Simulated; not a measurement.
Computed with DFT PBE, scalar-relativistic, plane waves, PAW. Settings: cutoff 420 eV, Γ-centred meshes spaced at most about 0.3 Å⁻¹, and about 0.25 Å⁻¹ or finer for metals (2π included), Gaussian smearing. No spin polarisation.

Temperature and zero-point effects are left out.

Two relaxed structures of Ta₂SiO₃:

A.

```
CELL_PARAMETERS angstrom
3.03485 0.00000 0.00000
0.00000 3.37670 4.14037
0.00000 -3.37670 4.14037
ATOMIC_POSITIONS crystal
Ta 0.50000 0.47118 0.47118
Ta 0.00000 0.03512 0.03512
Si 0.00000 0.71593 0.71593
O 0.50000 0.79639 0.17298
O 0.50000 0.17298 0.79639
O 0.00000 0.28840 0.28840
```

B.

```
CELL_PARAMETERS angstrom
5.01499 0.00000 0.00000
-0.12254 5.05752 0.00000
-0.09162 -0.05485 6.78120
ATOMIC_POSITIONS crystal
Ta 0.72240 0.00923 0.80292
Ta 0.28049 0.50256 0.79876
Ta 0.27760 0.99077 0.19708
Ta 0.71951 0.49744 0.20123
Si 0.50269 0.75104 0.50627
Si 0.49732 0.24896 0.49373
O 0.99536 0.26220 0.73340
O 0.01085 0.76524 0.84424
O 0.49167 0.24894 0.98459
O 0.00464 0.73780 0.26660
O 0.98915 0.23476 0.15576
O 0.50833 0.75106 0.01541
```

Problem. Which would you expect to be lower, and how large is the difference?

Solution. B is lower, by 188 meV/atom. A has space group Amm2 (No. 38), 14.1 Å³/atom and no gap on its mesh; B has space group P-1 (No. 2), 14.3 Å³/atom and no gap. The shortest distance is 2.02 Å (Ta–O) in A and 1.90 Å (Ta–O) in B. B holds Si–Si chains (shortest 2.52 Å); in A the shortest Si–Si distance is 3.03 Å. In A, Ta on its first site is surrounded by 4 O at 2.11–2.14 Å, 2 Si at 2.53 Å and 2 Ta at 3.03 Å; around Si lie 3 Ta at 2.53–2.64 Å; O on a site of symmetry m is surrounded by 3 Ta at 2.02–2.11 Å; 2 more sites not described. In B, around Ta on its first site lie 2 O at 1.92–1.94 Å, 1 O at 2.10 Å, 1 O at 2.22 Å and 2 Si at 2.61–2.68 Å; around Si lie 2 Si at 2.52–2.54 Å and 4 Ta at 2.61–2.68 Å; around O on its first site lie 2 Ta at 1.90–1.92 Å; 3 more sites not described. Both come from invented guesses.

These runs have no spin–orbit coupling, which can matter for Ta. Cells relaxed within their symmetry can be saddle points.
